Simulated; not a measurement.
Ga2PN, ordered on the zincblende lattice (P-4m2) with 4 atoms a cell, relaxed with r2SCAN. Space group P-4m2 (No. 115), tetragonal; conventional cell a = 3.531 Å, c = 4.957 Å, 15.45 Å³ an atom. N has 4 Ga at 2.04 Å; Ga has 2 N at 2.04 Å and 2 P at 2.29 Å; P has 4 Ga at 2.29 Å.

The axes x, y and z are those of this cell:
```xyz
4
Lattice="3.5309 0.0000 0.0000 0.0000 3.5309 0.0000 0.0000 0.0000 4.9571" Properties=species:S:1:pos:R:3 pbc="T T T"
N     0.0000    0.0000    0.0000
Ga    0.0000    1.7655    3.9299
P     1.7655    1.7655    2.4786
Ga    1.7655    0.0000    1.0272
```

Unstrained: The HSE06 gap is direct at Γ: 0.326 eV. Meshes: HSE06 6×6×4. Strains are changes of length per length, and xy shears are angles. After each strain the atoms were relaxed again with r2SCAN within the symmetry that the strain leaves, so tilts or polar shifts that break it weren't tested; points keep the names that they have in the unstrained zone. (Calculated; spin-unpolarised; the phase may be known or hypothetical.)

Q: Estimate what xy shear, engineering strain (angle) -4.03 % does to the gap.

A: HSE06: the gap goes from 0.326 to 0.234 eV (-0.092 eV); with HSE06 the top three valence levels at Γ, grouped 2+1 from the top over 687 meV, become 1+1+1 over 770 meV.

Q: Estimate what uniaxial +1.23 % along z, other directions held does to the gap.

A: HSE06: the gap goes from 0.326 to 0.282 eV (-0.044 eV); with HSE06 the top three valence levels at Γ, grouped 2+1 from the top over 687 meV, become 2+1 over 756 meV.

The meshes of the hybrids are coarse, so their gaps aren't converged to the digits shown.

The splittings at Γ are without spin-orbit coupling, which regroups them where it is of like size or larger.

Time and hardware: 6 timed runs behind this (inputs of 4 atoms) took 5.7 to 90 s of wall time each (median 54 s), on 2 to 4 threads (processor not recorded). Among them: r2SCAN relaxation, 22 s on 2 threads; HSE06 single point (3 runs), 78 to 90 s each on 2 to 4 threads. The times give a sense of scale, and aren't a controlled comparison. The program was a development build.
